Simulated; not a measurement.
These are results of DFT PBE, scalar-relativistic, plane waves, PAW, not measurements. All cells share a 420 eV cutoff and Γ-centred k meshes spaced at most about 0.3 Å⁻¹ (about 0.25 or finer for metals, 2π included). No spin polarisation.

These are static total energies at zero pressure.

Two relaxed structures of Li₃IrSe₃:

A.

```xyz
7
Lattice="3.7877 2.1868 4.1602 -3.7877 2.1868 4.1602 0.0000 -4.3737 4.1602" Properties=species:S:1:pos:R:3 pbc="T T T"
Li   -1.5005    0.8663    4.9905
Li    0.0000   -1.7326    4.9905
Li    1.5005    0.8663    4.9905
Ir    0.0000    0.0000    7.3043
Se   -2.0115    1.1613    7.3659
Se    0.0000   -2.3227    7.3659
Se    2.0115    1.1613    7.3659
```

B.

```xyz
7
Lattice="4.1852 0.0000 0.0000 -2.0926 3.6245 0.0000 0.0000 0.0000 8.5778" Properties=species:S:1:pos:R:3 pbc="T T T"
Li    0.0000    2.4163    8.3020
Li    0.0000    2.4163    3.0597
Li    0.0000    2.4163    5.6002
Ir    0.0000    0.0000    1.2260
Se    0.0000    0.0000    4.0437
Se    2.0926    1.2082    1.6710
Se    0.0000    0.0000    7.3208
```

Question: Which is lower in energy, and by how much?

Answer: B is lower, by 125 meV/atom. A has space group R3m (No. 160), 29.5 Å³/atom and a gap of 0.14 eV on its mesh; B has space group P3m1 (No. 156), 18.6 Å³/atom and no gap. Counting Se atoms around Ir and Li (those within 1.25 times the shortest such distance or 1.15 times the sum of covalent radii; a plus sign parts nearer from farther groups; a slash parts the counts of unlike sites), A has Li 3, Ir 3 and B has Li 3+3/6, Ir 4+1. The denser one is the lower, and pressure would at first widen the difference. In A, Li has 1 Se at 2.45 Å, 2 Se at 2.62 Å, 1 Ir at 2.89 Å and 2 Li at 3.00 Å; around Ir lie 3 Se at 2.32 Å and 3 Li at 2.89 Å; Se is surrounded by 1 Ir at 2.32 Å, 1 Li at 2.45 Å and 2 Li at 2.62 Å. In B, Li on its first site is surrounded by 3 Se at 2.61 Å, 1 Li at 2.70 Å, 3 Ir at 2.84 Å, 3 Se at 3.10 Å and 1 Li at 3.34 Å; Ir is surrounded by 4 Se at 2.46–2.48 Å, 1 Se at 2.82 Å, 3 Li at 2.84 Å and 3 Li at 3.03 Å; Se on its first site is surrounded by 3 Li at 2.61 Å, 1 Ir at 2.82 Å, 3 Li at 2.87 Å and 4 Se at 3.28–3.39 Å; 4 more sites not described. Both come from invented guesses.

Spin–orbit coupling, which can matter for Ir, is left out. Kohn–Sham gaps at this level usually fall short of measured ones. Cells relaxed within their symmetry can be saddle points.
